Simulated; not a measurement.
# Every step of a relaxation of InP (wurtzite type)

DFT, PBE, PAW with the program's default frozen-core files, scalar-relativistic; a Γ-centred 9×9×5 k mesh, Fermi–Dirac smearing of 0.08 eV, no spin polarisation. The run relaxes cell and atoms at a target pressure of 6.4 GPa.

Command: `dft run input.yaml --threads 1 --pin off --max-ram 3584MiB --backend cpu --events-out ev --progress --plain --runs-dir out` It took 44 s on 1 thread of Arm Neoverse V1, with other jobs on the host, peak memory 0.35 GiB.

PAW: frozen-core files, cutoff 420 eV; forces are relaxed below 0.005 eV/Å.

Each step lists its enthalpy F + pV a cell above the last geometry, the pressure, the cell vectors (Å), and Cartesian positions (Å) with forces (eV/Å).

The first step:

```
step 1  dH = 57.19 meV  P = 10.80 GPa
  cell 4.0327 0.0000 0.0000  -2.0163 3.4924 0.0000  0.0000 0.0000 6.5733
  In 0.0000 2.3283 0.0000   0.0000 0.0000 0.0230
  In 2.0163 1.1641 3.2866   0.0000 0.0000 0.0230
  P 0.0000 2.3283 2.4716   0.0000 0.0000 -0.0230
  P 2.0163 1.1641 5.7582   0.0000 0.0000 -0.0230
```

Question: Where does the relaxation end, and by which steps?

Answer: After 4 geometries, with conventional a, b, c = 4.083, 4.083, 6.712 Å, at 24.221 Å³/atom (+4.65 % against the start) in space group P6_3mc, with a shortest distance of 2.504 Å. The further steps:
```
step 2  dH = 4.38 meV  P = 5.36 GPa
  cell 4.0953 0.0000 0.0000  -2.0477 3.5467 0.0000  0.0000 0.0000 6.7517
  In 0.0000 2.3644 0.0084   0.0000 0.0000 0.0001
  In 2.0477 1.1822 3.3842   0.0000 0.0000 0.0001
  P 0.0000 2.3644 2.5303   0.0000 0.0000 -0.0001
  P 2.0477 1.1822 5.9061   0.0000 0.0000 -0.0001
step 3  dH = 0.05 meV  P = 6.32 GPa
  cell 4.0839 0.0000 0.0000  -2.0419 3.5367 0.0000  0.0000 0.0000 6.7137
  In 0.0000 2.3578 0.0064   0.0000 0.0000 0.0046
  In 2.0419 1.1789 3.3632   0.0000 0.0000 0.0046
  P 0.0000 2.3578 2.5179   0.0000 0.0000 -0.0047
  P 2.0419 1.1789 5.8747   0.0000 0.0000 -0.0047
step 4  dH = 0.00 meV  P = 6.40 GPa
  cell 4.0826 0.0000 0.0000  -2.0413 3.5356 0.0000  0.0000 0.0000 6.7119
  In 0.0000 2.3571 0.0066   0.0000 0.0000 0.0015
  In 2.0413 1.1785 3.3626   0.0000 0.0000 0.0015
  P 0.0000 2.3571 2.5170   0.0000 0.0000 -0.0015
  P 2.0413 1.1785 5.8730   0.0000 0.0000 -0.0015
step 5  dH = -1.24 meV  P = 6.40 GPa  (same geometry on a basis chosen anew; earlier energies don't compare to the last digit)
  cell 4.0826 0.0000 0.0000  -2.0413 3.5356 0.0000  0.0000 0.0000 6.7119
  In 0.0000 2.3571 0.0066   0.0000 0.0000 0.0015
  In 2.0413 1.1785 3.3626   0.0000 0.0000 0.0015
  P 0.0000 2.3571 2.5170   0.0000 0.0000 -0.0015
  P 2.0413 1.1785 5.8730   0.0000 0.0000 -0.0015
```
